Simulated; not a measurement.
## NaAlGe: input and output

The input, for the program (plane waves, PAW):

```yaml
crystal:
  lattice:
    - [4.167053, 0.0, 0.0]
    - [0.0, 4.167053, 0.0]
    - [0.0, 0.0, 7.4362]
  atoms:
    - { symbol: Al, position: [0.75, 0.25, 0.0] }
    - { symbol: Al, position: [0.25, 0.75, 0.0] }
    - { symbol: Ge, position: [0.25, 0.25, 0.223] }
    - { symbol: Ge, position: [0.75, 0.75, 0.777] }
    - { symbol: Na, position: [0.25, 0.25, 0.622] }
    - { symbol: Na, position: [0.75, 0.75, 0.378] }
  symmetry: { tolerance: 0.0003 }
kpoints:
  mp_grid: { grid: [8, 8, 5], shift: [0, 0, 0] }
  band_path:
    path:
      - [0.0, 0.0, 0.0]
      - [0.0, 0.5, 0.0]
      - [0.5, 0.5, 0.0]
      - [0.0, 0.0, 0.0]
      - [0.0, 0.0, 0.5]
      - [0.0, 0.5, 0.5]
      - [0.5, 0.5, 0.5]
      - [0.0, 0.0, 0.5]
      - [0.0, 0.5, 0.0]
      - [0.0, 0.5, 0.5]
      - [0.5, 0.5, 0.0]
    npoints: 6
magnetization:
  spin_polarized: false
scf:
  occupations: { method: gaussian, width: 0.2632 }
  lower_state_search: "off"
  max_iter: 200
hamiltonian:
  pseudopotentials: { kind: paw }
  xc: r2scan
basis:
  ecutwfc: 500
  fft_grid_basis: typed
output:
  forces: true
  stress: true
  eigenvalues: true
  bader: true
  populations: true
  elf: true
  write_potential: true
  volumetric_format: npy
  dos:
    e_range: [-12, 8]
    de: 0.05
    projected: { site_lists: { Al: [Al], Ge: [Ge], Na: [Na] } }
checkpoint:
  read: saved_state
```

The saved state is an earlier solution for the same cell, perhaps on another mesh. 

Excerpt of what it printed:

```
Pseudopotentials: kind: paw
Pseudopotential: Al, paw, valence charge 3, recommended cutoff 500 eV (meta_gga), Al.paw
Pseudopotential: Ge, paw, valence charge 14, recommended cutoff 500 eV (meta_gga), Ge.paw
Pseudopotential: Na, paw, valence charge 9, recommended cutoff 500 eV (meta_gga), Na.paw
Functional definition: r2SCAN
  exchange = r2scan_x(k0 = k0, k1 = k1, a1 = a1)
  correlation = r2scan_c
Crystal: 6 atoms, lattice volume = 129.125 Å³
Basis set: ecut = 500 eV, 3283 PW (Γ), exchange–correlation on 128×128×240 points (64 copies of the dense FFT grid, shifted against one another)
Bands: 32, of which v1, the nominal top of the filled ones, is band 26 counted from 1 (25 counted from 0)
Symmetry: 16 space group operations
Space group: P4/nmm (ITA 129), of the structure as read, at distance tolerance 1.5e-3 Å
k-points: 45 of 320
Initial density: read from a saved state, or passed on in memory by an earlier SCF of this step, an earlier step, the calling program or the single point that the run made first
Functional: x = r2scan, c = r2scan; τ floored in thin density (d = 2e-4 eV/Å³)
SCF iter   1: F=-12665.3190 eV  Δρ=1.24e-3  dr2=4.42e-3  dr2_τ=1.25e-4
SCF iter   2: F=-12665.3202 eV  Δρ=8.41e-4  dr2=2.28e-3  dr2_τ=3.39e-5
SCF iter   3: F=-12665.3213 eV  Δρ=1.76e-4  dr2=1.34e-4  dr2_τ=1.19e-6
SCF iter   4: F=-12665.3214 eV  Δρ=6.90e-5  dr2=1.29e-5  dr2_τ=1.57e-7
SCF iter   5: F=-12665.3214 eV  Δρ=3.07e-5  dr2=2.07e-6  dr2_τ=2.47e-8
SCF iter   6: F=-12665.3214 eV  Δρ=1.53e-5  dr2=5.22e-7  dr2_τ=1.18e-8
SCF iter   7: F=-12665.3214 eV  Δρ=5.30e-6  dr2=8.32e-8  dr2_τ=6.93e-10
Free energy (F): -12665.3214 eV
Harris-Foulkes:  -12665.3214 eV  (|F-HF|=1.22e-9)
Internal energy: -12665.2913 eV  (E = F + TS)
E sigma→0 (E₀):  -12665.3063 eV
Entropy (-TS):   -0.0301 eV (-5.014 meV/atom)
Fermi energy:    6.5266 eV
--- Per-component energies (eV) ---
  E_band       = -765.7395
  E_kinetic    = 508.9855
  E_local      = -7868.7025  (includes V_loc(G=0)·N_el)
  E_nonlocal   = 1088.4442
  E_hartree    = 3276.8977
  E_xc         = -284.7770
  E_vxc        = -307.8897  (∫ρ·V_xc dr)
  E_paw        = -5547.6976  (= ΣΔE_a)
  E_vpaw       = -760.2787  (= ΣTr[D̂ρ^β])
  E_aug_tail   = 0.0000  (compensation charges beyond the density's cutoff)
  E_vtau       = 19.9161  (kinetic-family band-sum trace: ∫τ·v_τ [+ j·A + Jᵃ·Aᵃ] dr)
  E_ewald      = -3836.0973
  E_core_change = -2.3443  (= ΣΔE_core)
  E_smearing   = -0.0301  (= −TS)
--- Forces (eV/Å), atoms counted from 1 ---
  atom   1  Al     0.0000     0.0000     0.0000
  atom   2  Al     0.0000     0.0000     0.0000
  atom   3  Ge     0.0000     0.0000    -0.7957
  atom   4  Ge     0.0000     0.0000     0.7957
  atom   5  Na     0.0000     0.0000     0.3845
  atom   6  Na     0.0000     0.0000    -0.3845
--- Stress (GPa, compression-positive) ---
       -1.3791       0.0000       0.0000
        0.0000      -1.3791       0.0000
        0.0000       0.0000      -2.9042
  P = ⅓ Tr σ = -1.8875 GPa (-18.875 kbar)
--- Löwdin populations: 6 sites ---
  site symbol       q [e]
     0     Al      2.7697
     1     Al      2.7697
     2     Ge     14.8390
     3     Ge     14.8390
     4     Na      8.3134
     5     Na      8.3134
  spilling = 0.0030 (of n_electrons = 52.0000)
```

Total energies depend on the potentials used, so only differences within one code and one set of settings carry meaning.

Origin: a known structure type with other elements, at an estimated volume, so it need not be a known compound. Caveats: wide smearing.

The run behind this (6 atoms in its input) needed 93 s of wall time on one thread (processor not recorded). The program was a development build.
